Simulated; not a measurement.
Theory: DFT PBE, scalar-relativistic, plane waves, PAW. Settings: cutoff 420 eV, Γ-centred meshes spaced at most about 0.3 Å⁻¹, and about 0.25 Å⁻¹ or finer for metals (2π included), Gaussian smearing. No spin polarisation.

Each guess is relaxed in cell and atoms at zero pressure, on a coarse mesh first where it starts far from rest and then on a converged one. The steps can't lower the symmetry of the start, but it can rise. Energies are static (0 K, no zero-point motion).

Two unrelaxed guesses for AlAs5:

A.

```xyz
6
Lattice="0.0000 3.9899 3.9899 3.9899 0.0000 3.9899 3.9899 3.9899 0.0000" Properties=species:S:1:pos:R:3 pbc="T T T"
Al    0.0000    0.0000    0.0000
As    1.9950    1.9950    1.9950
As    4.9800    2.9998    2.9998
As    4.9800    4.9800    4.9800
As    2.9998    2.9998    4.9800
As    2.9998    4.9800    2.9998
```

B.

```xyz
6
Lattice="5.9341 0.0000 0.0000 -2.9671 5.1391 0.0000 0.0000 0.0000 5.3360" Properties=species:S:1:pos:R:3 pbc="T T T"
Al    0.0000    0.0000    2.6680
As   -0.9926    1.7192    0.0000
As    1.9745    3.4199    0.0000
As    1.9852    0.0000    0.0000
As    2.9671    1.7130    2.6680
As    0.0000    3.4261    2.6680
```

Question: Which guess leads to the lower structure, and by how much?

Answer: B ends lower, by 202 meV/atom. A: F-43m at 21.2 Å³/atom → F-43m at 20.3 Å³/atom; B: P-62m at 27.1 Å³/atom → P-62m at 19.6 Å³/atom. Counting As atoms around Al (those within 1.25 times the shortest such distance or 1.15 times the sum of covalent radii; the shortest distance is added where it is long for a bond), the end of A has Al 16 from 3.3 Å and the end of B has Al 12 from 2.9 Å. The end of B holds As–As units of three or more atoms (shortest 2.57 Å); in the end of A the shortest As–As distance is 2.78 Å, near bonding range too. End of A. Conventional cell: a = 7.868 Å. Around Al lie 16 As at 3.26–3.41 Å; As on a site of symmetry -43m is surrounded by 12 As at 3.26 Å and 4 Al at 3.41 Å; around As on a site of symmetry 3m lie 6 As at 2.78 Å, 3 As at 3.26 Å and 3 Al at 3.26 Å. End of B. Conventional cell: a = 5.167 Å, c = 5.085 Å. Around Al lie 12 As at 2.94–2.98 Å; As on a site of symmetry m2m has 2 As at 2.57 Å, 2 Al at 2.94 Å and 8 As at 3.15–3.21 Å; As on a site of symmetry -6 has 9 As at 2.98–3.15 Å and 3 Al at 2.98 Å.

Ends held by symmetry can be saddle points. Neither end is the lowest form computed: that has space group P-3m1 (No. 164) and lies 0.41 eV/atom below the better end. Even the lowest of the cells shown lies +0.33 eV/atom against the elements. Some candidate types were left out of the draw beforehand, so a known form may be missing.
